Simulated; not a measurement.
Start of a relaxation of Cd4SeS3:

```
Cd Se S
1.0
     4.15000    0.00000    0.00000
    -2.07500    3.59401    0.00000
     0.00000    0.00000   13.54000
Cd Se S
4 1 3
Direct
  0.33333 0.66667 0.43750
  0.00000 0.00000 0.68750
  0.00000 0.00000 0.18750
  0.33333 0.66667 0.93750
  0.00000 0.00000 0.00000
  0.33333 0.66667 0.25000
  0.00000 0.00000 0.50000
  0.33333 0.66667 0.75000
```

The calculation used DFT PBE, scalar-relativistic, plane waves, PAW. Cutoff 420 eV, Gaussian smearing, Γ-centred meshes. Cell and atoms relax first on a coarse mesh, the cell is then made exact in the group found at 0.06 to 0.08 Å, and last on a converged mesh; the steps can't lower the symmetry of their start. No spin polarisation.

A guess keeps its type if space group and coordination stay and the shape of the cell changes little (axis ratios within about 15 %, angles within 6°); the volume may change.

Question: Will the relaxed cell still be of the starting type?

Answer: It keeps its type. The symmetry stays P3m1 (No. 156). The volume per atom grows by 6.7 %, from 25.2 to 26.9 Å³. The shortest distance goes from 2.54 Å (Cd–S and Cd–Se) to 2.57 Å (Cd–S). The ratio c/a of the conventional cell changes by a factor of 1.00. Counting neighbours within 15 % of an atom's shortest distance, the start has Cd 4, S 4, Se 4 and the end Cd 4, S 4, Se 4.

The last run used a 6×6×2 mesh (in the run's order of axes) for its 8-atom cell and Gaussian smearing of 0.02 eV. Symmetry constrained the relaxation, so the result can be a saddle point.

Cost: of two of the runs behind this (PBE cell relaxation; inputs of 8 atoms), the shorter needed 9.2 s of wall time and the longer 32 s, on one thread of Intel Xeon 6975P-C (Granite Rapids). Launch command: `dft run input.yaml --threads 1 --pin off --max-ram 2560MiB --backend cpu --events-out ev --progress --plain --runs-dir out`. The hosts were shared, and the program was a development build.
